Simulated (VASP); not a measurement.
A run of VASP 6.6.1:

POSCAR

```
AgBr
1.0
    0.0000000000      3.1218758394      3.1218758394
    3.1218758394      0.0000000000      3.1218758394
    3.1218758394      3.1218758394      0.0000000000
Ag Br
1 1
Direct
    0.0000000000      0.0000000000      0.0000000000
    0.2500000000      0.2500000000      0.2500000000
```

The input INCAR.step1:

```
SYSTEM = AgBr
PREC = Accurate
ENCUT = 520
EDIFF = 1E-5
ISMEAR = 0
SIGMA = 0.01
LREAL = .False.
LASPH = .True.
NELM = 100
ALGO = Normal
ISIF = 2
LWAVE = .True.
LCHARG = .False.
GGA = PE
NBANDS = 16
```

File INCAR.step2:

```
SYSTEM = AgBr
PREC = Accurate
ENCUT = 520
EDIFF = 1E-7
ISMEAR = 0
SIGMA = 0.01
LREAL = .False.
LASPH = .True.
NELM = 100
ALGO = Normal
ISIF = 2
LWAVE = .False.
LCHARG = .False.
GGA = PE
LHFCALC = .True.
HFSCREEN = 0.2079
PRECFOCK = Normal
ISTART = 1
NBANDS = 16
```

KPOINTS

```
Automatic mesh
0
Gamma
  4 4 4
  0 0 0
```

Potentials or basis: VASP PAW PBE potentials, release 64 (Ag, Br).

Launch:

```sh
$ cat potpaw_PBE.64/Ag/POTCAR potpaw_PBE.64/Br/POTCAR > POTCAR
$ cp INCAR.step1 INCAR
$ mpirun -np 1 vasp_std > vasp.out
$ cp INCAR.step2 INCAR
$ mpirun -np 1 vasp_std > vasp.out
```

Hardware: 1 thread of Intel(R) Xeon(R) Platinum 8559C (Emerald Rapids), with other jobs on the host.

Task: Estimate the wall time of this run.

Result: Wall time 12 min on 1 thread of Intel(R) Xeon(R) Platinum 8559C (Emerald Rapids), with other jobs on the host, peak memory 0.31 GiB. Counts: scf iterations 13, k points 8.
